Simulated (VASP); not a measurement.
# ZnS: self-consistent run

ZnS, P3m1 (no. 156), 4 atoms in the cell. PBE0; PAW potentials Zn, S (PBE set).

What the run is for: energy.

## Input

INCAR.step1:
```
SYSTEM = ZnS
ISMEAR = 0 ; SIGMA = 0.03
LWAVE = .True. ; LCHARG = .False.
ISIF = 2 ; PREC = Accurate
LASPH = .True. ; LREAL = .False.
ALGO = Normal ; EDIFF = 1E-5
NELM = 120 ; GGA_COMPAT = .False.
ENCUT = 500 ; EFERMI = MIDGAP
GGA = PE ; KPAR = 8
NBANDS = 30
```

INCAR.step2, as INCAR.step1 but for:
```
- LWAVE = .True.
- EDIFF = 1E-5
+ LHFCALC = .True.
+ AEXX = 0.25
+ LWAVE = .False.
+ EDIFF = 1E-6
+ PRECFOCK = Fast
+ ISTART = 1
+ HFRCUT = 0
```

KPOINTS:
```
Automatic mesh
0
Gamma
  6 6 4
  0 0 0
```

POSCAR:
```
ZnS
1.0
    3.8110000000      0.0000000000      0.0000000000
   -1.9055000000      3.3004228138      0.0000000000
    0.0000000000      0.0000000000      6.2963400000
Zn S
2 2
Direct
    0.6666666700      0.3333333300      0.5000000000
    0.3333333300      0.6666666700      0.0000000000
    0.6666666700      0.3333333300      0.8850000000
    0.3333333300      0.6666666700      0.3930205300
```

Commands (each step's output is kept before the next begins):
```
cat potpaw_PBE.64/Zn/POTCAR potpaw_PBE.64/S/POTCAR > POTCAR
cp INCAR.step1 INCAR
mpirun -np 8 vasp_std > vasp.out
cp INCAR.step2 INCAR
mpirun -np 8 vasp_std > vasp.out
```

## Result

- Pressure (GPa): 0.91
- Gap on the mesh (eV): 4.087
- Fermi level (eV): 3.032

Levels at the zone centre (eV from the valence top there):

| 1 | 2 | 3 |
|---|---|---|
| -0.031 | 0.000 | 4.087 |

The largest force is 0.720 eV/A.

VASP 6.6.1 took 511 s on 8 cores (Intel Xeon 6975P-C (Granite Rapids)), a shared host.
